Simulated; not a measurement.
**Ca started on a Zn site and Ca started on a Zn site, 9.76 Å apart on the ideal sites in zincblende ZnSe, 64 atoms, charge 0**

All numbers come from an electronic-structure code (PAW, plane waves, no spin–orbit coupling) at the single k point (¼, ¼, ¼) without its symmetry partners. The atoms were relaxed with PBEsol in a fixed cell; other functionals are single points on those atoms unless said otherwise. The valence top and gap of the host come from its small cell on a dense mesh, with the band extrema sought between the mesh points, lined up by the mean potential, PBEsol gap 1.24 eV, HSE06 gap 2.50 eV, r²SCAN gap 1.94 eV.

Relaxed structure:

```
CELL_PARAMETERS angstrom
11.26675 0.00000 0.00000
0.00000 11.26675 0.00000
0.00000 0.00000 11.26675
ATOMIC_POSITIONS crystal
Ca 0.99733 0.99701 0.99602
Ca 0.49771 0.49792 0.49717
Zn 0.00002 0.99985 0.50019
Zn 0.00007 0.50012 0.99982
Zn 0.00020 0.49962 0.49958
Zn 0.50016 0.99979 0.99990
Zn 0.49992 0.99992 0.49956
Zn 0.50001 0.49966 0.00012
Zn 0.25393 0.25365 0.00145
Zn 0.24623 0.24557 0.50103
Zn 0.25544 0.74552 0.00072
Zn 0.24589 0.75467 0.50082
Zn 0.74605 0.25489 0.00097
Zn 0.75508 0.24561 0.50072
Zn 0.74596 0.74575 0.00114
Zn 0.75445 0.75387 0.50130
Zn 0.25358 0.00078 0.25392
Zn 0.25542 0.00039 0.74576
Zn 0.24573 0.50041 0.24584
Zn 0.24594 0.50009 0.75489
Zn 0.74613 0.00022 0.25506
Zn 0.74553 0.00050 0.74573
Zn 0.75494 0.50018 0.24610
Zn 0.75414 0.50062 0.75434
Zn 0.00124 0.25366 0.25382
Zn 0.00061 0.25495 0.74588
Zn 0.00068 0.74587 0.25486
Zn 0.00105 0.74548 0.74589
Zn 0.50086 0.24552 0.24573
Zn 0.50057 0.24578 0.75497
Zn 0.50063 0.75485 0.24587
Zn 0.50122 0.75365 0.75402
Se 0.13671 0.13642 0.13677
Se 0.12262 0.12226 0.62639
Se 0.12259 0.62606 0.12239
Se 0.12623 0.62199 0.62236
Se 0.62638 0.12212 0.12245
Se 0.62226 0.12598 0.62229
Se 0.62249 0.62216 0.12633
Se 0.63775 0.63717 0.63760
Se 0.37706 0.37677 0.12646
Se 0.36104 0.36066 0.64015
Se 0.37431 0.87741 0.12301
Se 0.37777 0.87391 0.62282
Se 0.87769 0.37416 0.12303
Se 0.87431 0.37741 0.62289
Se 0.86102 0.86071 0.14024
Se 0.87732 0.87697 0.62672
Se 0.37687 0.12614 0.37673
Se 0.37426 0.12292 0.87756
Se 0.36022 0.64049 0.36021
Se 0.37764 0.62253 0.87410
Se 0.87759 0.12284 0.37423
Se 0.85999 0.14074 0.86006
Se 0.87433 0.62287 0.37734
Se 0.87706 0.62640 0.87710
Se 0.12662 0.37652 0.37698
Se 0.12309 0.37393 0.87759
Se 0.12296 0.87723 0.37442
Se 0.14122 0.85985 0.86022
Se 0.64043 0.36012 0.36061
Se 0.62304 0.37721 0.87437
Se 0.62324 0.87382 0.37754
Se 0.62650 0.87674 0.87712
```

Chemical potentials μ are those of reference phases of the elements at zero temperature by the same functional (the usual solids, diamond for C, grey Sn, and the molecules H2, N2, O2, F2, Cl2, Br2 and S8).

```csv
functional,E(defect) − E(host) − Σ nμ + q·E_VBM (eV),monopole (eV),alignment (eV),formation energy at E_F = VBM (eV),moment (μB),"wall time, shared host"
PBEsol,-2.93,0.00,0.00,-2.93,0 (no spin),8.8 s on NVIDIA H100 (relaxation)
HSE06,-2.35,0.00,0.00,-2.35,0 (no spin),73 s on NVIDIA H100
r²SCAN,-2.97,0.00,0.00,-2.97,0 (no spin),10 s on NVIDIA H100
```

HSE06 one-electron levels near the gap (the ten most localised at most), from the host's valence top:

```csv
level (eV),spin,filling,atoms sharing it,element of the atom with most weight
-0.07,both,2.00,48.2,spread
-0.07,both,2.00,48.3,spread
```

r²SCAN one-electron levels near the gap (the ten most localised at most), from the host's valence top:

```tsv
level (eV)	spin	filling	atoms sharing it	element of the atom with most weight
-0.05	both	2.00	49.9	spread
-0.05	both	2.00	50.0	spread
```

All elements are taken at their own reference at once; growth conditions shift these energies, within the limits that competing phases set.

One k point and a cell of this size can leave errors of several tenths of an eV in such numbers.
